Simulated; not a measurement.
# Relaxing KFe₃

These are results of DFT PBE, scalar-relativistic, plane waves, PAW, not measurements. Cutoff 420 eV, Γ-centred k mesh, Gaussian smearing, collinear spin, first started from parallel moments.

The start puts KFe₃ on the A15 structure type (Pm-3n, No. 223), with K in place of Si, Fe in place of Cr, at a guessed volume.

```yaml
crystal:
  lattice:
    - [5.23716, 0.00000, 0.00000]
    - [0.00000, 5.23716, 0.00000]
    - [0.00000, 0.00000, 5.23716]
  atoms:
    - { symbol: K, position: [0.00000, 0.00000, 0.00000] }
    - { symbol: K, position: [0.50000, 0.50000, 0.50000] }
    - { symbol: Fe, position: [0.00000, 0.50000, 0.25000] }
    - { symbol: Fe, position: [0.00000, 0.50000, 0.75000] }
    - { symbol: Fe, position: [0.25000, 0.00000, 0.50000] }
    - { symbol: Fe, position: [0.75000, 0.00000, 0.50000] }
    - { symbol: Fe, position: [0.50000, 0.75000, 0.00000] }
    - { symbol: Fe, position: [0.50000, 0.25000, 0.00000] }
```

Cell and atoms relax at zero pressure; the relaxation can't lower the symmetry of the start.

Energies over the elements count from the elements' standard structures at the same level, with no empirical corrections.

(1) Describe the relaxed structure.

(2) What are its volume, energy, gap and moment?

## Answers

(1) It keeps Pm-3n (No. 223). The result has the A15 structure. Conventional cell: a = 5.183 Å. K has 12 Fe at 2.90 Å; Fe has 2 Fe at 2.59 Å, 4 K at 2.90 Å and 8 Fe at 3.17 Å.

```xyz
8
Lattice="5.1829 0.0000 0.0000 0.0000 5.1829 0.0000 0.0000 0.0000 5.1829" Properties=species:S:1:pos:R:3 pbc="T T T"
K     0.0000    0.0000    0.0000
K     2.5915    2.5915    2.5915
Fe    0.0000    2.5915    1.2957
Fe    0.0000    2.5915    3.8872
Fe    1.2957    0.0000    2.5915
Fe    3.8872    0.0000    2.5915
Fe    2.5915    3.8872    0.0000
Fe    2.5915    1.2957    0.0000
```

(2) The volume per atom is 17.40 Å³. The density is 4.93 g/cm³. The energy over the elements is 1.46 eV/atom. The gap on the 8×8×8 mesh is 0 eV (a metal), the net moment per atom is 2.19 μB and the largest site moment is 2.94 μB.

The final run used a 8×8×8 mesh on its 8-atom cell and 0.10 eV smearing. For metals, differences of a few meV/atom aren't resolved. Symmetry constrained the relaxation, so the result can be a saddle point. The steps took about 5 core-minutes in all.

Hardware for the timed run behind this: one thread of Arm Neoverse V1. The host was shared with other jobs. The program was a development build.
